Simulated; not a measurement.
All numbers below come from DFT PBE, scalar-relativistic, plane waves, PAW. Cutoff 420 eV, Γ-centred meshes of about 0.25 Å⁻¹ or finer for metals and 0.3 Å⁻¹ for insulators (2π included), Gaussian smearing. No spin polarisation.

Relaxed structures of In3BiO3, with energies over the first row. Coordination counts O atoms around Bi and In (those within 1.25 times the shortest such distance or 1.15 times the sum of covalent radii, 1.27 where that leaves under three; a plus sign parts nearer from farther groups; the shortest distance is added where it exceeds 1.18 times the sum of covalent radii; a slash parts the counts of unlike sites).

| # | form | sites | V (Å³/atom) | coordination | ΔE (meV/atom) |
| --- | --- | --- | --- | --- | --- |
| 1 | R3m | In 9b; Bi 3a; O 9b | 20.7 | In 3, Bi 3 from 3.0 Å | 0 |
| 2 | P4/mmm | In 1a, 2h; Bi 1b; O 1c, 2g | 17.3 | In 4+1/6, Bi 2 from 3.5 Å | 142 |

A further structure, relaxed alike:

```
In Bi O
1.0
     3.34911    0.00000    0.00000
    -1.67456    2.90041    0.00000
     0.00000    0.00000   14.66588
In Bi O
3 1 3
Direct
  0.66667 0.33333 0.02804
  0.00000 0.00000 0.51392
  0.33333 0.66667 0.23125
  0.00000 0.00000 0.72659
  0.33333 0.66667 0.97149
  0.66667 0.33333 0.28928
  0.00000 0.00000 0.13043
```

Question: Place it among the others.

Answer: It falls between rows 1 and 2, 50 meV/atom above row 1, with space group P3m1 (No. 156) and 20.4 Å³/atom. Counting O atoms around Bi and In, this cell has In 3 from 3.8 Å/3+3, Bi 3 from 4.1 Å and row 1 has In 3, Bi 3 from 3.0 Å. In on its first site is surrounded by 3 O at 2.10 Å and 3 O at 2.45 Å; In on its second site is surrounded by 1 Bi at 3.12 Å, 6 In at 3.35 Å and 3 O at 3.82 Å; Bi is surrounded by 1 In at 3.12 Å and 6 Bi at 3.35 Å; O on its first site is surrounded by 3 In at 2.10 Å; 3 more sites not described.

Weakly bound directions are ill-defined at this level, which has no dispersion term (P3m1), and this can change margins and order among such cells. These runs have no spin–orbit coupling, which can matter for Bi. With atoms moved at random, the further cell went lower on a coarse mesh, which no converged run confirmed. With atoms moved at random, row 1 came back. Row 2 had no clear such test and can be a saddle point.

Wall times, where recorded: PBE cell relaxation (3 runs, 7 atoms), 37 s to 1.9 min each on one thread; PBE phonon run, 3.3 min on 3 threads. They ran on Intel Xeon 6975P-C (Granite Rapids). Launch command of the longest: `dft run input.yaml --threads 3 --pin off --max-ram 7680MiB --backend cpu --events-out ev --progress --plain --runs-dir out`. The times give a sense of scale, and aren't a controlled comparison. The hosts were shared with other jobs. The program was a development build.
